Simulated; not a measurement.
Simulated. Plane-wave DFT: natural occupations of the f shells on orthogonalised atomic orbitals at the end of the run, rising, by spin; atoms or cell relaxed as the task says.

```
cell
1.0
     7.5245    0.0000    0.0000
    -3.7623    6.5164    0.0000
     0.0000    0.0000    3.9842
Gd Rh Sn
3 3 3
Direct
  0.5910 0.0000 0.5000
  0.0000 0.5910 0.5000
  0.4090 0.4090 0.5000
  0.3333 0.6667 0.0000
  0.6667 0.3333 0.0000
  0.0000 0.0000 0.5000
  0.2568 0.0000 0.0000
  0.0000 0.2568 0.0000
  0.7432 0.7432 0.0000
```

Starting moments (μB): Gd number 1 7.66, Gd number 2 7.66, Gd number 3 7.66; others 0.

- cell charge: 0 e
- spin: collinear
- scf start: atoms
- lower state search: off
- functional: PBE
- wave cutoff: 420 eV
- k mesh: 6, 6, 8
- k shift: 0, 0, 0 mesh steps
- gaussian smearing: 0.05 eV
- task: relax cell and atoms

Results:

```json
{"shell atom": "1", "shell element": "Gd", "shell spin": "up", "shell occupation 1 (e)": "1", "shell occupation 2 (e)": "1", "shell occupation 3 (e)": "1", "shell occupation 4 (e)": "1", "shell occupation 5 (e)": "1", "shell occupation 6 (e)": "1", "shell occupation 7 (e)": "1"}
{"shell atom": "1", "shell element": "Gd", "shell spin": "down", "shell occupation 1 (e)": "0.01", "shell occupation 2 (e)": "0.02", "shell occupation 3 (e)": "0.02", "shell occupation 4 (e)": "0.02", "shell occupation 5 (e)": "0.02", "shell occupation 6 (e)": "0.02", "shell occupation 7 (e)": "0.03"}
{"shell atom": "2", "shell element": "Gd", "shell spin": "up", "shell occupation 1 (e)": "1", "shell occupation 2 (e)": "1", "shell occupation 3 (e)": "1", "shell occupation 4 (e)": "1", "shell occupation 5 (e)": "1", "shell occupation 6 (e)": "1", "shell occupation 7 (e)": "1"}
{"shell atom": "2", "shell element": "Gd", "shell spin": "down", "shell occupation 1 (e)": "0.01", "shell occupation 2 (e)": "0.02", "shell occupation 3 (e)": "0.02", "shell occupation 4 (e)": "0.02", "shell occupation 5 (e)": "0.02", "shell occupation 6 (e)": "0.02", "shell occupation 7 (e)": "0.03"}
{"shell atom": "3", "shell element": "Gd", "shell spin": "up", "shell occupation 1 (e)": "1", "shell occupation 2 (e)": "1", "shell occupation 3 (e)": "1", "shell occupation 4 (e)": "1", "shell occupation 5 (e)": "1", "shell occupation 6 (e)": "1", "shell occupation 7 (e)": "1"}
{"shell atom": "3", "shell element": "Gd", "shell spin": "down", "shell occupation 1 (e)": "0.01", "shell occupation 2 (e)": "0.02", "shell occupation 3 (e)": "0.02", "shell occupation 4 (e)": "0.02", "shell occupation 5 (e)": "0.02", "shell occupation 6 (e)": "0.02", "shell occupation 7 (e)": "0.03"}
```

Caveats: Gd without a U keeps its half-filled shell, but its 4f levels lie too near the Fermi level; occupations loosely converged; open f or d shells may hold a state above the lowest.

The PBE cell relaxation behind this (9 atoms in its input) took 1.7 min on 8 threads of Arm Neoverse V2, with a peak memory of 1.8 GiB. The command was `dft run input.yaml --threads 8 --pin off --max-ram 14336MiB --backend cpu --events-out ev --progress --plain --runs-dir out`. The host was shared, and the program was a development build.
